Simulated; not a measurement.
## Harmonic thermodynamics of ZrCu5

Method: DFT PBE, scalar-relativistic, plane waves, PAW. Plane waves to 420 eV; Γ-centred k mesh 8×8×8; Gaussian smearing of 0.10 eV. No spin polarisation. Phonons by linear response, acoustic sum rule imposed.

Equilibrium structure at this level:
```
Zr Cu
1.0
     0.00000    3.44980    3.44980
     3.44980    0.00000    3.44980
     3.44980    3.44980    0.00000
Zr Cu
1 5
Direct
  0.00000 0.00000 0.00000
  0.62424 0.12729 0.62424
  0.62424 0.62424 0.62424
  0.12729 0.62424 0.62424
  0.62424 0.62424 0.12729
  0.25000 0.25000 0.25000
```

The cell was found from a structure generator's guess, not taken from experiment. In a metal, frequencies and elastic constants depend on the k mesh and the smearing, soft modes and shear constants most. The q mesh is coarse, so values between its points are rough.

Force constants from linear response on a 2×2×2 q mesh, interpolated to a fine mesh.

Task: What is the zero-point energy per atom?

Result: 29.1 meV.

Task: How large are the vibrational entropy and heat capacity at 300 K?

Result: S = 4.19 k_B and C_V = 2.84 k_B per atom, 95 % of the Dulong–Petit value.

Task: Tabulate them against temperature.

Result:
```tsv
T (K)	F_vib (meV/atom)	S (k_B/atom)	C_V (k_B/atom)
100	24.8	1.42	2.00
200	5.0	3.07	2.67
300	-26.6	4.19	2.84
400	-66.4	5.02	2.91
500	-112.5	5.67	2.94
600	-163.8	6.21	2.96
700	-219.3	6.67	2.97
800	-278.5	7.06	2.98
900	-340.9	7.41	2.98
1000	-406.2	7.73	2.99
```

Run time: the PBE phonon run behind this took 5.1 min of wall time on 3 threads of Intel Xeon 6975P-C (Granite Rapids), with a peak memory of 3.5 GiB. The command was `dft run input.yaml --threads 3 --pin off --max-ram 7680MiB --backend cpu --events-out ev --progress --plain --runs-dir out`. The host was shared, and the program was a development build.
